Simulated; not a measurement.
Antifluorite Li2S, relaxed with r2SCAN in a plane-wave code. It is cubic, Fm-3m (No. 225); a = 5.691 Å in the conventional setting, 15.36 Å³ an atom. Around S lie 8 Li at 2.46 Å; around Li lie 4 S at 2.46 Å.

The axes x, y and z are those of this cell:
```yaml
crystal:
  lattice:
    - [0.00000, 2.84529, 2.84529]
    - [2.84529, 0.00000, 2.84529]
    - [2.84529, 2.84529, 0.00000]
  atoms:
    - { symbol: S, position: [0.00000, 0.00000, 0.00000] }
    - { symbol: Li, position: [0.25000, 0.25000, 0.25000] }
    - { symbol: Li, position: [0.75000, 0.75000, 0.75000] }
```

Unstrained: The PBE gap is indirect, 3.389 eV (Γ to X), below the direct gap of 4.286 eV at Γ. The r2SCAN gap is indirect, 3.874 eV (Γ to X), below the direct gap of 4.958 eV at Γ. The HSE06 gap is indirect, 4.335 eV (Γ to X), below the direct gap of 5.342 eV at Γ. Meshes: PBE 8×8×8, r2SCAN 8×8×8, HSE06 6×6×6. Strains are changes of length per length. After each strain the atoms were relaxed again with r2SCAN within the symmetry that the strain leaves, so tilts or polar shifts that break it weren't tested; points keep the names that they have in the unstrained zone. Calculated for a static, non-magnetic cell.

Problem. Estimate what epitaxial -3.0 % in the xy plane, free normal strain +1.40 % does to the gap.

Solution. PBE: the gap goes from 3.389 to 3.233 eV (-0.156 eV); with r2SCAN the top three valence levels at Γ, degenerate before, become 2+1 from the top over 168 meV. r2SCAN: the gap goes from 3.874 to 3.717 eV (-0.157 eV). HSE06: the gap goes from 4.335 to 4.180 eV (-0.155 eV). The r2SCAN energy rises by 9.0 meV an atom.

Problem. Estimate what isotropic -1.0 % on every length does to the gap.

Solution. PBE: the gap goes from 3.389 to 3.368 eV (-0.021 eV). r2SCAN: the gap goes from 3.874 to 3.854 eV (-0.020 eV). HSE06: the gap goes from 4.335 to 4.316 eV (-0.019 eV). The r2SCAN energy rises by 1.9 meV an atom.

Problem. One strain changed the r2SCAN stress by xx -2.30, yy -2.30, zz 0.00 GPa (compression positive) and the gap by -0.137 eV (PBE), -0.143 eV (r2SCAN), -0.142 eV (HSE06). Which kind of strain was it, and roughly how large?

Solution. Epitaxial +2.5 % in the xy plane, free normal strain -1.04 %. The pattern of the stress gives the kind; the size needs the stiffness, so it is an estimate.

Problem. Apply uniaxial +1.5 % along x, other directions held. How far does the gap move, against the unstrained cell?

Solution. PBE: the gap goes from 3.389 to 3.361 eV (-0.028 eV); with r2SCAN the top three valence levels at Γ, degenerate before, become 2+1 from the top over 51 meV. r2SCAN: the gap goes from 3.874 to 3.844 eV (-0.030 eV). HSE06: the gap goes from 4.335 to 4.306 eV (-0.029 eV). The r2SCAN energy rises by 0.9 meV an atom.

Problem. One strain changed the r2SCAN stress by xx -3.97, yy -3.97, zz -3.97 GPa (compression positive) and the gap by +0.053 eV (PBE), +0.048 eV (r2SCAN), +0.044 eV (HSE06). Which kind of strain was it, and roughly how large?

Solution. Isotropic +4.0 % on every length. The pattern of the stress gives the kind; the size needs the stiffness, so it is an estimate.

The meshes of the hybrids are coarse, so their gaps aren't converged to the digits shown.

The splittings at Γ are without spin-orbit coupling, which regroups them where it is of like size or larger.

Wall-clock times with 3 atoms in the input: PBE single point (6 runs), 0.81 to 1.3 s each; r2SCAN single point (6 runs), 1.8 to 3.5 s each; HSE06 single point (6 runs), 42 to 51 s each. They ran on 2 threads of Arm Neoverse V1. Launch command: `dft run input.yaml --threads 2 --pin off --max-ram 2211MiB --backend cpu --events-out ev --progress --plain --runs-dir out`. This isn't a like-for-like benchmark. The hosts were shared, so the times are rough. The program was a development build.
